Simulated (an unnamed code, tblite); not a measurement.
## A script for PbS (GFN2-xTB)

These are simulated results from tblite 0.8.0, not measurements. The cell was built from a prototype and was relaxed with r2SCAN in plane waves (unnamed code). It may be hypothetical. It is a single sheet, repeated along a and b, with vacuum along c. All runs are without spin polarisation.

In-plane lattice: a = 3.898 Å, b = 3.898 Å, γ = 120.0°; thickness between the outer nuclei 1.44 Å. Around Pb lie 3 S at 2.67 Å; around S lie 3 Pb at 2.67 Å.

tblite solves periodic systems at the zone centre alone, so the script builds a cluster of 3×3×1 conventional cells (18 atoms), which folds in a coarse mesh of k points.

run.py reads:

```python
import json
from ase import Atoms
from ase.build import make_supercell
from ase.units import Bohr, GPa, Hartree
from tblite.interface import Calculator

atoms = Atoms(['Pb', 'S'],
              cell=[[3.8977384, 0.0, 0.0], [-1.9488692, 3.37554047, 0.0], [0.0, 0.0, 26.66737952]],
              scaled_positions=[[0.333333333, 0.666666667, 0.280508871], [0.666666667, 0.333333333, 0.334474689]],
              pbc=True)
cluster = make_supercell(atoms, [[3, 0, 0], [0, 3, 0], [0, 0, 1]])
calc = Calculator('GFN2-xTB', cluster.numbers, cluster.positions / Bohr, lattice=cluster.cell[:] / Bohr, periodic=cluster.pbc)
calc.set('temperature', 0.02 / Hartree)
calc.set('max-iter', 150)
res = calc.singlepoint()
levels = res.get('orbital-energies') * Hartree
nv = round(res.get('orbital-occupations').sum() / 2)
cells = len(cluster) // len(atoms)
out = {'energy_per_cell': res.get('energy') * Hartree / cells, 'homo': levels[nv - 1], 'lumo': levels[nv],
       'stress': (-res.get('virial') * Hartree / cluster.get_volume() / GPa).tolist(), 'charges': res.get('charges')[:len(atoms)].tolist(), 'electrons': 2 * nv / cells}
json.dump(out, open('results.json', 'w'))
for key, value in out.items():
    print(key, value)
```

Command: `python run.py`.

What it printed:

```
------------------------------------------------------------
  cycle        total energy    energy error   density error
------------------------------------------------------------
      1     -49.25343764598  -4.9264502E+01   3.6077513E-01
      2     -50.12381928223  -8.7038164E-01   2.3734945E-01
      3     -50.83972434041  -7.1590506E-01   5.7425302E-02
      4     -50.85931206362  -1.9587723E-02   4.1166195E-02
      5     -50.86547107506  -6.1590114E-03   2.7881083E-02
      6     -50.87326422245  -7.7931474E-03   3.7806258E-03
      7     -50.87330004926  -3.5826808E-05   6.3847863E-04
      8     -50.87330243926  -2.3899967E-06   4.2724050E-04
      9     -50.87330427791  -1.8386484E-06   2.8396128E-05
     10     -50.87330428543  -7.5271487E-09   3.9753769E-06
------------------------------------------------------------

energy_per_cell -153.81479124955897
homo -9.713132915469568
lumo -7.310122446681725
stress [[0.2315293049590028, 6.93124377574611e-08, -3.6513698319079894e-08], [6.931243776319474e-08, 0.23152939005537343, 2.243187931220201e-08], [-3.651369833411331e-08, 2.2431879304003814e-08, -0.29761410199522337]]
charges [0.31815368226166285, -0.3181536757215492]
electrons 10.0
```

The cycle table is in hartree for the whole cluster, and the lines after it are in eV (the energy for one cell). The printed stress is in GPa and positive in compression, and the pressure is its mean diagonal, here averaged over the vacuum too.

GFN2-xTB gives a gap of 2.40 eV. On the same cell, plane-wave PBE (unnamed code, 12×12×1 k points and the special points) gives a gap of 2.17 eV and r2SCAN a gap of 2.57 eV; on shared hosts these took about 14 and 37 core-seconds on the 2-atom cell. Spin-orbit coupling, left out in all these runs, can cut or reorder the gap by tenths of an eV, up to about 1 eV with Pb or Bi. xTB was fitted to molecules, so gaps, charges and pressures of solids can be far off, and the gap also depends on the size of the cluster.

xTB was fitted mostly to molecules, and a small cluster samples few k points, so gaps, pressures and kinks along a curve can be far from a solid's.

Spin-orbit coupling is left out; in compounds of Pb, Bi, Tl or Hg it can lower a gap by up to about 1 eV, split its edges or invert the bands.
